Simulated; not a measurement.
CsCl-type YS

Computed with an electronic-structure code (plane waves, PAW, 420 eV cutoff): PBE, scalar-relativistic, no spin polarisation, 10×10×10 k-mesh, Gaussian smearing of 0.05 eV. The datasets are the program's generated set soft_2.

```
Y S
1.0
     3.40888    0.00000    0.00000
     0.00000    3.40888    0.00000
     0.00000    0.00000    3.40888
Y S
1 1
Direct
  0.00000 0.00000 0.00000
  0.50000 0.50000 0.50000
```

This is a trial structure; measured cells of the compound in the Crystallography Open Database are in space group Fm-3m (rock salt).

The cell has space group Pm-3m (read at 0.01 Å). In it the stress is -0.09, -0.09, -0.09, 0.00, 0.00, 0.00 GPa and the largest force component 0.000 eV/Å. Each change below starts from this cell, without further relaxation. Stress is in GPa, positive in compression, in the order xx, yy, zz, yz, xz, xy; energies are counted from the cell above and are free energies with the smearing's entropy, which match forces and stress in a metal.

**Question.** What happens when atom 2 (S) is moved by 0.02 Å along x?

**Answer.** The energy changes by 0.5 meV per cell, and the force on it along the shift is -0.053 eV/Å (−F/u = 2.64 eV/Å²). Stress: -0.08, -0.08, -0.08, 0.00, 0.00, 0.00.
```tsv
atom	Fx (eV/Å)	Fy	Fz
Y1	0.053	0.000	0.000
S2	-0.053	0.000	0.000
```

**Question.** What happens when atom 1 (Y) is moved by 0.08 Å along y?

**Answer.** The energy changes by 8.5 meV per cell, and the force on it along the shift is -0.212 eV/Å (−F/u = 2.65 eV/Å²). Stress: 0.12, 0.06, 0.12, 0.00, 0.00, 0.00.
```tsv
atom	Fx (eV/Å)	Fy	Fz
Y1	0.000	-0.212	0.000
S2	0.000	0.212	0.000
```
In a harmonic crystal the energy would rise by −½F·u = ½ × 2.65 × 0.08² eV = 8.5 meV, which matches.

**Question.** What stress follows from an engineering strain of -1 % in xy, atoms carried along?

**Answer.** -0.10, -0.10, -0.06, 0.00, 0.00, 0.22 GPa; the energy changes by 0.3 meV per cell.
The change of the stress over the strain gives a clamped-atom stiffness of about 22 GPa for this component.

**Question.** What stress follows from an engineering strain of -1 % in xx, atoms carried along?

**Answer.** 1.81, 0.36, 0.36, 0.00, 0.00, 0.00 GPa; the energy changes by 2.1 meV per cell.
The change of the stress over the strain gives a clamped-atom stiffness of about 190 GPa for this component, a secant value that lies under the elastic constant in tension and over it in compression, by several per cent for each per cent of strain.
In a harmonic crystal the energy would rise by V(½Cε² − σ₀ε), with σ₀ the stress of the unstrained cell, = 2.1 meV, which matches.

**Question.** All atoms and the cell are disturbed at random:
```xyz
2
Lattice="3.4199 0.0130 0.0035 0.0130 3.3299 -0.0021 0.0035 -0.0021 3.4087" Properties=species:S:1:pos:R:3 pbc="T T T"
Y    -0.0107    0.0153   -0.0421
S     1.7289    1.6551    1.7472
```
Give the energy change, the stress and the forces.

**Answer.** 24.9 meV per cell; stress 0.62, 4.77, 0.99, -0.20, 0.11, -0.25 GPa.
```tsv
atom	Fx (eV/Å)	Fy	Fz
Y1	0.067	-0.098	0.250
S2	-0.067	0.098	-0.250
```

**Question.** All atoms and the cell are disturbed at random:
```
CELL_PARAMETERS angstrom
3.41846 -0.01766 0.01948
-0.01766 3.39109 0.03370
0.01948 0.03370 3.34892
ATOMIC_POSITIONS crystal
Y 0.99771 0.00384 0.00031
S 0.50229 0.49616 0.49969
```
Give the energy change, the stress and the forces.

**Answer.** 11.5 meV per cell; stress 0.54, 1.63, 3.60, -0.50, -0.37, 0.40 GPa.
```
atom  Fx (eV/Å)      Fy      Fz
  Y1      0.041  -0.073   0.002
  S2     -0.041   0.073  -0.002
```

The cell is a metal with an odd number of electrons, and spin polarisation wasn't tried.

Cost: 7 timed runs behind this (PBE single point; inputs of 2 atoms) took 1.4 to 8.3 s of wall time each (median 3 s), on 2 threads of Arm Neoverse V2. Launch command: `dft run input.yaml --threads 2 --pin off --max-ram 2662MiB --backend cpu --events-out ev --progress --plain --runs-dir out`. The hosts were shared, so the times are rough. The program was a development build.
